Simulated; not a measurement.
## Energy, volume and coordination in Ta5Ti3

Method: DFT PBE, scalar-relativistic, plane waves, PAW. All cells share a 420 eV cutoff and Γ-centred k meshes spaced at most about 0.3 Å⁻¹ (about 0.25 or finer for metals, 2π included). No spin polarisation.

All energies are static (0 K, no zero-point motion). Rows are sorted by volume; energies count from the lowest form computed. Coordination counts all near atoms (those within 1.25 times the shortest distance at each site; a plus sign parts nearer from farther groups).

```csv
row,form,source,atoms,coordination,V (Å³/atom),gap on mesh (eV),ΔE (meV/atom)
1,Im-3m,invented,8,"Ta 8+6, Ti 8+6",17.8,0,27
2,P4/mmm,invented,8,"Ta 8+6, Ti 8+6",17.8,0,?
3,P4/mmm,invented,8,"Ta 8+6, Ti 8+6",17.8,0,34
4,Cmmm,invented,8,"Ta 8+6, Ti 8+6",17.9,0,0
5,P4/mmm,invented,8,"Ta 8+6, Ti 8+6",17.9,0,4
6,P4/mmm,invented,8,"Ta 12, Ti 12",18.1,0,82
```

The cell of row 2:

```xyz
8
Lattice="3.2994 0.0000 0.0000 0.0000 3.2994 0.0000 0.0000 0.0000 13.0596" Properties=species:S:1:pos:R:3 pbc="T T T"
Ti    1.6497    1.6497    3.3006
Ti    1.6497    1.6497    6.5298
Ti    1.6497    1.6497    9.7590
Ta    0.0000    0.0000   11.4199
Ta    0.0000    0.0000    1.6396
Ta    0.0000    0.0000    4.9212
Ta    0.0000    0.0000    8.1384
Ta    1.6497    1.6497    0.0000
```

Q: Estimate the missing energy, and say where the row ranks.

A: 35 meV/atom, which puts it level, within the accuracy, with row 3 and below row 6. Counting all near atoms, row 2 and the lowest form (row 4) both have Ta 8+6, Ti 8+6.

An observed structure of this formula, if there is one, may be missing.

The k mesh leaves some 4 meV/atom of noise in the energy of each metallic cell. Spin–orbit coupling, which can matter for Ta, is left out. Cells relaxed within their symmetry can be saddle points. Some structure types and database cells were kept out of the candidates from the start, so a known form may be missing.
